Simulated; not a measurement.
MoP: single point with PBE

MoP:

```
Mo P
1.0
     3.51880    0.00000    0.00000
     0.00000    3.51880    0.00000
     0.00000    0.00000    2.54139
Mo P
1 1
Direct
  0.50000 0.50000 0.50000
  0.00000 0.00000 0.50000
```

The cell was built by a generator and needn't be a form met in nature.

```yaml
Program: an electronic-structure code
Task: single point
Functional: PBE
Potentials_or_basis: all-electron LAPW, scalar-relativistic
Cutoff: 291 eV (chosen from the basis error)
Basis_error_allowed: 0.001 eV/atom
k_mesh: 8 × 8 × 10
Occupations: fermi-dirac, width 0.05 eV
Spin: no spin polarisation
```

```
Pressure               : -0.1 GPa
Band gap on the k mesh : none (metal or under the smearing width)
```

Stress tensor (GPa, compression positive):
```
-0.06  0.00  0.00
 0.00 -0.06  0.00
 0.00  0.00 -0.25
```

Levels at points of the mesh, in eV from the Fermi level:
```tsv
k point	band 20	band 21	band 22	band 23	band 24	band 25
(0.00, 0.00, 0.00)	-2.15	-2.15	-1.62	2.43	2.43	2.74
(0.00, 0.00, -0.50)	-2.50	-2.12	-0.66	0.63	0.63	4.54
(0.00, -0.50, 0.00)	-3.74	0.35	1.50	2.54	3.57	6.05
(0.00, -0.50, -0.50)	-3.49	-2.07	-0.32	1.17	1.19	6.76
(-0.50, -0.50, 0.00)	-3.64	0.66	1.17	1.39	1.99	1.99
(-0.50, -0.50, -0.50)	-4.08	-1.71	-1.71	1.33	1.93	3.47
```

Wall time 18 s on 1 thread of Arm Neoverse V2, on a shared host, peak memory 0.43 GiB.
